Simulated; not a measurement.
Ordered cells of (Ga,In)N on the wurtzite lattice

Small ordered supercells, each relaxed with r2SCAN; x is the share of In. They stand for particular orderings, not for the random alloy. The cells were built from prototypes, so some may not be known phases; spin polarisation is off.

- InGa3N4 (Pm, 8 atoms): space group Pm (No. 6), monoclinic; a = 5.322 Å, b = 3.263 Å, c = 5.693 Å, β = 90.1° in the conventional setting, 12.36 Å³ an atom. Ga is surrounded by 4 N at 1.96–1.99 Å; Ga is surrounded by 4 N at 1.92–1.99 Å; Ga is surrounded by 4 N at 1.90–1.98 Å; In is surrounded by 4 N at 2.10–2.15 Å; N is surrounded by 3 Ga at 1.96 Å and 1 In at 2.13 Å; N is surrounded by 2 Ga at 1.90–1.92 Å and 2 In at 2.10 Å; N is surrounded by 4 Ga at 1.98–1.99 Å; N is surrounded by 3 Ga at 1.98 Å and 1 In at 2.15 Å.
- InGaN2 (P3m1, 4 atoms): the symmetry is P3m1 (No. 156, trigonal); a = 3.359 Å, c = 5.505 Å in the conventional setting, 13.45 Å³ an atom. Ga is surrounded by 4 N at 1.92–2.03 Å; In is surrounded by 4 N at 2.10–2.18 Å; N is surrounded by 1 Ga at 1.92 Å and 3 In at 2.10 Å; N is surrounded by 3 Ga at 2.03 Å and 1 In at 2.18 Å.
- InGaN2 (P3m1, 8 atoms): it is trigonal, P3m1 (No. 156); a = 3.359 Å, c = 11.012 Å in the conventional setting, 13.45 Å³ an atom. Ga is surrounded by 4 N at 1.94–2.03 Å; In is surrounded by 4 N at 2.10–2.15 Å; Ga is surrounded by 4 N at 1.92–2.03 Å; In is surrounded by 4 N at 2.11–2.18 Å; N is surrounded by 4 Ga at 1.94–2.03 Å; N is surrounded by 4 In at 2.11–2.15 Å; N is surrounded by 1 Ga at 1.92 Å and 3 In at 2.10 Å; N is surrounded by 3 Ga at 2.03 Å and 1 In at 2.18 Å.
- InGaN2 (Pmn2_1, 8 atoms): the symmetry is Pmn2_1 (No. 31, orthorhombic); conventional cell a = 3.348 Å, b = 5.892 Å, c = 5.409 Å, 13.34 Å³ an atom. Ga is surrounded by 4 N at 1.93–2.00 Å; In is surrounded by 4 N at 2.13–2.17 Å; N is surrounded by 3 Ga at 1.98–2.00 Å and 1 In at 2.17 Å; N is surrounded by 1 Ga at 1.93 Å and 3 In at 2.13–2.15 Å.
- InGaN2 (Pmc2_1, 8 atoms): space group Pmc2_1 (No. 26), orthorhombic; a = 3.344 Å, b = 5.855 Å, c = 5.452 Å in the conventional setting, 13.34 Å³ an atom. Around Ga lie 4 N at 1.94–1.98 Å; around In lie 4 N at 2.13–2.17 Å; around N lie 2 Ga at 1.94–1.95 Å and 2 In at 2.13 Å; around N lie 2 Ga at 1.98 Å and 2 In at 2.17 Å.
- InGaN2 (Cm, 8 atoms): space group Cm (No. 8), monoclinic; conventional cell a = 12.344 Å, b = 3.352 Å, c = 5.851 Å, β = 117.8°, 13.38 Å³ an atom. Ga is surrounded by 4 N at 1.97–2.00 Å; Ga is surrounded by 4 N at 1.92–2.01 Å; N is surrounded by 3 Ga at 2.00–2.01 Å and 1 In at 2.18 Å; N is surrounded by 2 Ga at 1.98–1.99 Å and 2 In at 2.14 Å; In is surrounded by 4 N at 2.12–2.15 Å; In is surrounded by 4 N at 2.11–2.18 Å; N is surrounded by 1 Ga at 1.92 Å and 3 In at 2.11–2.12 Å; N is surrounded by 2 Ga at 1.97 Å and 2 In at 2.15 Å.
- In3GaN4 (P3m1, 8 atoms): it is trigonal, P3m1 (No. 156); a = 3.455 Å, c = 11.248 Å in the conventional setting, 14.54 Å³ an atom. Around Ga lie 4 N at 1.93–2.07 Å; around In lie 4 N at 2.13–2.16 Å; around In lie 4 N at 2.14–2.18 Å; around N lie 1 Ga at 1.93 Å and 3 In at 2.13 Å; around N lie 4 In at 2.14–2.16 Å; around N lie 4 In at 2.13–2.16 Å; around N lie 3 Ga at 2.07 Å and 1 In at 2.18 Å.

d is direct, i indirect.

| cell | x | volume (Å³/atom) | gap, PBE (eV) | gap, r2SCAN (eV) | gap, HSE06 (eV) |
| --- | --- | --- | --- | --- | --- |
| InGa3N4 (Pm, 8 atoms) | 0.250 | 12.36 | 1.00 d (Γ) | 1.36 d (Γ) | 2.17 d (Γ) |
| InGaN2 (P3m1, 4 atoms) | 0.500 | 13.45 | 0.35 d (Γ) | 0.67 d (Γ) | 1.41 d (Γ) |
| InGaN2 (P3m1, 8 atoms) | 0.500 | 13.45 | 0.27 d (Γ) | 0.57 d (Γ) | 1.30 d (Γ) |
| InGaN2 (Pmn2_1, 8 atoms) | 0.500 | 13.34 | 0.46 d (Γ) | 0.78 d (Γ) | 1.54 d (Γ) |
| InGaN2 (Pmc2_1, 8 atoms) | 0.500 | 13.34 | 0.53 d (Γ) | 0.85 d (Γ) | 1.61 d (Γ) |
| InGaN2 (Cm, 8 atoms) | 0.500 | 13.38 | 0.49 d (Γ) | 0.81 d (Γ) | 1.57 d (Γ) |
| In3GaN4 (P3m1, 8 atoms) | 0.750 | 14.54 | 0 | 0.28 d (Γ) | 0.96 d (Γ) |

Question: Which of the orderings at x = 0.500 has the lowest r2SCAN energy?

Answer: InGaN2 (Pmc2_1, 8 atoms); above it InGaN2 (Pmn2_1, 8 atoms) by 20, InGaN2 (Cm, 8 atoms) by 27, InGaN2 (P3m1, 4 atoms) by 51, InGaN2 (P3m1, 8 atoms) by 51 meV an atom.

No spin-orbit coupling is included; it can move band edges with weight on the heavy atoms by tenths of an eV.

The meshes of the hybrids are coarse, so their gaps aren't converged to the digits shown.

Wall-clock times with 4 to 8 atoms in the input: PBE band structure (7 runs), 5.5 to 18 s each on 2 to 4 threads; r2SCAN single point (7 runs), 8.2 to 22 s each on 2 to 4 threads; PBE relaxation (7 runs), 23 to 63 s each on 2 to 4 threads; r2SCAN relaxation (7 runs), 25 to 84 s each on 2 to 4 threads; HSE06 single point (7 runs), 62 s to 2.4 min each on 2 to 4 threads, plus one NVIDIA H100 GPU for one of the runs. They ran on 2 to 4 threads of various AMD EPYC, Arm Neoverse and Intel Xeon processors, plus one NVIDIA H100 GPU for one of the runs. Launch command of the longest: `dft run input.yaml --threads 4 --pin off --max-ram 6451MiB --backend cpu --events-out ev --progress --plain --runs-dir out`. This isn't a like-for-like benchmark. The hosts were shared, so the times are rough. The program was a development build.
